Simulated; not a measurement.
## LaMg: La vacancy

All numbers are calculated (PBEsol, no spin polarisation, no spin-orbit coupling; PAW set soft_2, 420 eV, k-mesh 3×3×3), not measured.

The relaxed host crystal (no gap at this level of theory):

```xyz
2
Lattice="3.9085 0.0000 0.0000 0.0000 3.9085 0.0000 0.0000 0.0000 3.9085" Properties=species:S:1:pos:R:3 pbc="T T T"
La    0.0000    0.0000    0.0000
Mg    1.9542    1.9542    1.9542
```

Supercell of 32 atoms, rows of the matrix [[-2,2,0],[-2,0,2],[0,2,2]] times the cell vectors; La vacancy at (0.000, 0.000, 0.000) in fractions of the cell above. Atoms are relaxed at the host's cell.

Distances from the empty La site (Å), by shell of the perfect crystal:

```csv
shell,perfect crystal,"relaxed, charge 0"
8 Mg,3.38,3.20
6 La,3.91,3.96
```

| charge | gap of the cell on the mesh (eV) |
| --- | --- |
| 0 | 0.00 |

Formation energy of the neutral defect: 1.96 eV, taking atoms from and to the elements' standard states (no corrections for gases), so it belongs to those chemical potentials alone.

Caveats: small supercell, so energies and levels can be off by tenths of an eV; the atoms kept the symmetry of the start, so a distorted state could lie lower.

Wall-clock times, where recorded: PBEsol cell relaxation (2 atoms), 1.1 s; PBEsol single point (32 atoms), 5.4 s; PBEsol relaxation (31 atoms), 21 s. They ran on 8 threads of Intel Xeon 6975P-C (Granite Rapids). Each time covers all that its run computed. The machines were shared, so the times are rough. The program was a development build.
